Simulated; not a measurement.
## What a trial cell of BiBr₃ relaxes into

Method: DFT PBE, scalar-relativistic, plane waves, PAW. Cutoff 420 eV, Γ-centred k mesh, Gaussian smearing, no spin polarisation in the final step.

The start puts BiBr₃ on the Ni3Sn (D0_19) structure type (P6_3/mmc, No. 194), with Bi in place of Sn, Br in place of Ni, at a guessed volume.

```yaml
crystal:
  lattice:
    - [7.38336, 0.00000, 0.00000]
    - [-3.69168, 6.39418, 0.00000]
    - [0.00000, 0.00000, 5.92629]
  atoms:
    - { symbol: Bi, position: [0.33333, 0.66667, 0.25000] }
    - { symbol: Bi, position: [0.66667, 0.33333, 0.75000] }
    - { symbol: Br, position: [0.83300, 0.66600, 0.25000] }
    - { symbol: Br, position: [0.16700, 0.83300, 0.75000] }
    - { symbol: Br, position: [0.33400, 0.16700, 0.25000] }
    - { symbol: Br, position: [0.16700, 0.33400, 0.75000] }
    - { symbol: Br, position: [0.83300, 0.16700, 0.25000] }
    - { symbol: Br, position: [0.66600, 0.83300, 0.75000] }
```

Steps on the 3×3×4 mesh (8 atoms). 12 of 18 steps are shown, and the free energy counts from the last. Trial steps that were taken back and renewals of the plane-wave basis can be among the rows.

| step | ΔF (meV/atom) | V (Å³/atom) | P (GPa) | largest force component (eV/Å) |
| --- | --- | --- | --- | --- |
| 1 | 747.7 | 34.97 | -6.10 | 0.673 |
| 3 | 483.4 | 29.49 | -2.77 | 0.195 |
| 4 | 417.6 | 28.05 | -0.27 | 0.095 |
| 6 | 282.1 | 29.10 | 2.28 | 0.018 |
| 7 | 208.1 | 30.57 | 2.09 | 0.056 |
| 9 | 98.8 | 33.41 | 1.34 | 0.150 |
| 10 | 114.2 | 36.48 | 1.75 | 0.843 |
| 12 | 83.3 | 35.59 | 0.06 | 0.012 |
| 13 | 51.7 | 35.59 | 1.35 | 0.014 |
| 15 | 13.7 | 40.03 | 0.54 | 0.008 |
| 16 | 5.0 | 42.81 | 0.29 | 0.004 |
| 18 | 0.0 | 44.96 | 0.18 | 0.008 |

Steps on the 3×3×6 mesh (8 atoms). 5 of 6 steps are shown, and the free energy counts from the last.

```tsv
step	ΔF (meV/atom)	V (Å³/atom)	P (GPa)	largest force component (eV/Å)
1	3.5	44.96	0.16	0.008
2	2.6	45.74	0.10	0.004
3	0.7	49.35	0.14	0.050
4	0.5	50.78	0.01	0.016
6	0.0	51.49	0.00	0.001
```

A final relaxation ran on a 3×3×6 mesh. The relaxed crystal, P6_3/mmc (No. 194):

```
Bi Br
1.0
    11.08079    0.00000    0.00000
    -5.54039    9.59624    0.00000
     0.00000    0.00000    3.87362
Bi Br
2 6
Direct
  0.33333 0.66667 0.25000
  0.66667 0.33333 0.75000
  0.78063 0.56125 0.25000
  0.21937 0.78063 0.75000
  0.43875 0.21937 0.25000
  0.21937 0.43875 0.75000
  0.78063 0.21937 0.25000
  0.56125 0.78063 0.75000
```

| Quantity | Value |
| --- | --- |
| Volume per atom | 51.5 Å³ |
| Density | 3.6 g/cm³ |
| Energy over the elements | -0.702 eV/atom |
| Gap on the 3×3×6 mesh | 2.98 eV |

Formation energies are uncorrected and refer to the elements' standard structures at the same level.

The final run used a 3×3×6 mesh on its 8-atom cell and 0.02 eV smearing. No dispersion correction is applied, so the spacing between layers, chains or molecules is poorly fixed, and with it the volume and density. Spin–orbit coupling is left out.

A structure relaxed within its symmetry needn't be a true minimum.

Cost: 4 runs of about 3.7 core-minutes in all, on Arm Neoverse V2 (shared hosts).